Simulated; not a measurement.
GaBAs₂ as one 8-atom ordering (R3m) on the zincblende lattice: a band-structure calculation (PBE). The cell was relaxed beforehand with r2SCAN.

```yaml
crystal:
  lattice:
    - [1.8480102437, 1.0669492117, 12.2360823375]
    - [-1.8480102437, 1.0669492117, 12.2360823375]
    - [0.0, -2.1338984233, 12.2360823375]
  atoms:
    - { symbol: B, position: [0.9963561155, -0.0036438845, -0.0036438845] }
    - { symbol: B, position: [0.2555822336, 0.2555822336, 0.2555822336] }
    - { symbol: Ga, position: [0.5047690089, 0.5047690089, 0.5047690089] }
    - { symbol: Ga, position: [0.7458089152, 0.7458089152, 0.7458089152] }
    - { symbol: As, position: [0.3119618946, 0.3119618946, 0.3119618946] }
    - { symbol: As, position: [0.5712625732, 0.5712625732, 0.5712625732] }
    - { symbol: As, position: [0.8115427912, 0.8115427912, 0.8115427912] }
    - { symbol: As, position: [0.0527164678, 0.0527164678, 0.0527164678] }
kpoints:
  mp_grid: { grid: [8, 8, 8] }
  band_path:
    path:
      - [[0.0, 0.0, 0.0], [-0.5, -0.5, -0.5], [-0.5, -0.1717355401694, -0.8282644598306]]
      - [[-0.1717355401694, 0.1717355401694, -0.5], [6.634097200656e-16, 1.087483677594e-15, -0.5], [0.0, 0.0, 0.0], [3.963568767317e-16, 0.3358677700847, -0.3358677700847]]
      - [[-0.3358677700847, 1.161382464782e-15, -0.6641322299153], [-0.5, 6.443824250729e-16, -0.5], [0.0, 0.0, 0.0]]
    npoints: 10
hamiltonian:
  xc: pbe
scf:
  occupations: { method: fermi_dirac, width: 0.02 }
  n_extra_bands: 6
output:
  forces: true
  stress: true
  eigenvalues: true
  write_density: true
  write_potential: true
  elf: true
  volumetric_format: npy
```

Some lines of the output have been replaced by numbered gaps.
```
Functional definition: PBE
Crystal: 8 atoms, lattice volume = 144.758 Å³
Basis set: ecut = 420 eV, 2831 PW (Γ), FFT grids on a1−a2, a2, −a2+a3
Bands: 52, of which v1, the nominal top of the filled ones, is band 46 counted from 1 (45 counted from 0)
Symmetry: 6 space group operations
Space group: R3m (ITA 160)
k-points: 65 of 512 (time reversal used)
preconditioner: auto → Resta (q_TF=auto, 2.530 Å⁻¹)  ε∞=4.3  [insulator: Δε(μ)=0.353 eV  σ=0.020 eV  ℏωp=22.3 eV]
Free energy (F): -27302.190744 eV
Internal energy: -27302.190716 eV  (E = F + TS)
E sigma→0 (E₀):  -27302.190730 eV
Entropy (-TS):   -0.000028 eV (-0.004 meV/atom)
Fermi energy:    10.003679 eV
--- Per-component energies (eV) ---
  E_band       = -1040.297539
  E_kinetic    = 737.045317
  E_local      = -11709.244041
  E_nonlocal   = -1808.301580
  E_hartree    = 6074.984706
  E_xc         = -518.630157
  E_vxc        = -508.768845
  E_paw        = -11476.571727
  E_vpaw       = 99.004457
  E_ewald      = -8601.473033
  E_smearing   = -0.000028
--- Forces (eV/Å), atoms counted from 1 ---
[1]
--- Stress (GPa, compression-positive) ---
[2]
--- Band table (eV; the first three rows and the last of 65) ---
  k-point 0: bands = […, 8.1541, 9.0158, 9.2365, 9.2365, 9.9050, 9.9050, 10.1290, 10.5292, 11.5842, 12.3105, …]
  k-point 1: bands = […, 7.8496, 7.9464, 8.2268, 8.9436, 8.9703, 9.5198, 10.9961, 11.2405, 11.9679, 12.6200, …]
  k-point 2: bands = […, 6.3051, 6.9422, 7.2503, 8.2255, 8.3535, 8.8607, 10.8331, 11.3034, 11.9805, 12.1822, …]
  k-point 64: bands = […, 8.1330, 8.1330, 9.3601, 9.3601, 9.7627, 9.7627, 10.1119, 10.6754, 12.2069, 12.4418, …]
```

**Question.** Fill in the blanks. They hold the forces, the stress.

**Answer.**
```
[1]
  atom   1  B       0.00000      0.00000    -0.06777
  atom   2  B       0.00000      0.00000    -0.07255
  atom   3  Ga      0.00000      0.00000      0.10493
  atom   4  Ga      0.00000      0.00000      0.09119
  atom   5  As      0.00000      0.00000      0.07067
  atom   6  As      0.00000      0.00000      0.16875
  atom   7  As      0.00000      0.00000    -0.09264
  atom   8  As      0.00000      0.00000    -0.20256
[2]
        2.387464       0.000000       0.000000
        0.000000       2.387464       0.000000
        0.000000       0.000000       2.804532
  P = ⅓ Tr σ = 2.5265 GPa (25.265 kbar)
```

Levels along the path, in eV from the valence top (v1 is the last filled band, c1 the first empty one):
```
point  distance (1/Å)     v2     v1    c1    c2
    Γ            0.00   0.00   0.00  0.22  0.62
    ·            0.05  -0.01  -0.01  0.22  0.65
    ·            0.10  -0.04  -0.04  0.21  0.71
    ·            0.15  -0.09  -0.09  0.21  0.74
    ·            0.21  -0.13  -0.13  0.21  0.76
    T            0.26  -0.14  -0.14  0.21  0.77
    ·            0.48  -0.76  -0.44  1.04  1.45
    ·            0.70  -1.75  -1.46  1.47  1.96
    ·            0.93  -2.45  -2.22  1.83  2.45
    ·            1.15  -2.98  -2.82  2.01  2.32
   H₂            1.37  -3.26  -2.97  1.59  1.86
   H₀            1.37  -3.26  -2.97  1.59  1.86
    ·            1.43  -3.12  -2.82  1.57  1.86
    ·            1.55  -2.88  -2.56  1.59  2.00
    ·            1.66  -2.72  -2.32  1.66  1.82
    ·            1.78  -2.56  -2.06  1.20  1.59
    ·            1.90  -2.30  -1.79  0.62  1.30
    L            1.96  -2.24  -1.74  0.54  1.24
    ·            2.06  -2.21  -1.71  0.54  1.19
    ·            2.25  -1.98  -1.48  0.57  1.19
    ·            2.45  -1.55  -1.04  0.93  1.40
    ·            2.65  -1.05  -0.51  1.24  1.36
    ·            2.84  -0.39  -0.07  0.43  0.89
    Γ            2.94   0.00   0.00  0.22  0.62
    ·            3.06  -0.49  -0.11  0.50  0.97
    ·            3.28  -1.30  -0.65  1.56  1.68
    ·            3.51  -2.37  -1.26  1.61  2.05
    ·            3.74  -3.07  -1.95  1.39  1.56
    ·            3.97  -3.21  -2.64  1.57  1.76
   S₀            4.08  -3.31  -2.93  1.51  2.16
   S₂            4.08  -3.31  -2.93  1.51  2.16
    ·            4.20  -3.20  -3.10  1.26  2.51
    ·            4.31  -3.29  -2.72  1.03  2.26
    ·            4.42  -2.71  -2.39  0.85  1.65
    ·            4.53  -2.21  -1.94  0.72  0.90
    F            4.64  -2.16  -1.57  0.54  0.72
    ·            4.84  -2.32  -1.47  0.58  1.01
    ·            5.04  -1.91  -1.17  0.89  1.40
    ·            5.24  -1.32  -0.76  1.29  1.58
    ·            5.44  -0.80  -0.31  0.88  1.33
    Γ            5.64   0.00   0.00  0.22  0.62
```

With PBE the valence top lies at Γ and the conduction bottom at T, 0.21 eV higher; the smallest vertical gap, at Γ, is 0.22 eV. Least and direct gap differ so little that the kind isn't settled. The mean pressure at these positions is +2.53 GPa, compression counted positive. The largest force is 0.20 eV/Å.

Run as `dft run input.yaml --threads 4 --pin off --max-ram 6451MiB --backend cpu --events-out ev --progress --plain --runs-dir out`. Wall time 32 s on 4 threads of AMD EPYC (Zen 3), on a shared host; peak host memory 0.87 GiB.

(Calculated; spin-unpolarised; the phase may be known or hypothetical.)

Spin-orbit coupling is left out.
